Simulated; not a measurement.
**FeNi: single point with the program**

System: FeNi, 2 atoms in the cell.

Input (lattice in Å, positions in fractions of it)
```yaml
crystal:
  lattice:
    - [2.53, 0, 0]
    - [0, 2.53, 0]
    - [0, 0, 3.58]
  atoms:
    - { symbol: Fe, position: [0, 0, 0], spin: 3, spin_axis: [1, 0, 0] }
    - { symbol: Ni, position: [0.5, 0.5, 0.5], spin: 1, spin_axis: [1, 0, 0] }
kpoints:
  mp_grid: { grid: [8, 8, 6] }
hamiltonian:
  xc: pbe
  pseudopotentials:
    kind: paw_fr
    paw:
      Fe: "pseudopotentials/pbe/paw/dft_paw_generated_hard_1/Fe.paw"
      Ni: "pseudopotentials/pbe/paw/dft_paw_generated_hard_1/Ni.paw"
scf:
  occupations: { method: fermi_dirac, width: 0.1 }
  convergence: { dr2_threshold: "1e-9 eV" }
  max_iter: 300
output:
  forces: true
  stress: true
magnetization:
  noncollinear: true
  spin_orbit: true
```

Level of theory: development build, PBE with spin–orbit coupling, plane waves, PAW datasets (generated hard set).

Output, in brief

```yaml
Plane-wave_cutoff_used: 700 eV
Pressure: -1.84 GPa
Smearing_term_TS: 22.0 meV/atom
Net_spin_moment: 3.34 μB
Valence_electrons: 34
Irreducible_k-points: 100
Command: dft run input.yaml --threads 1
Hardware: 1 core of an Intel Xeon Platinum 8488C, shared host
Wall_time: about 2.2 min
```

Stress tensor in GPa, compression positive:
```
-1.87  0.00  0.00
 0.00 -1.87  0.00
 0.00  0.00 -1.77
```

The stress includes the program's correction for the finite plane-wave basis.

The k-mesh is modest, so these values aren't fully converged in k. One magnetic order was tried; another may lie lower.
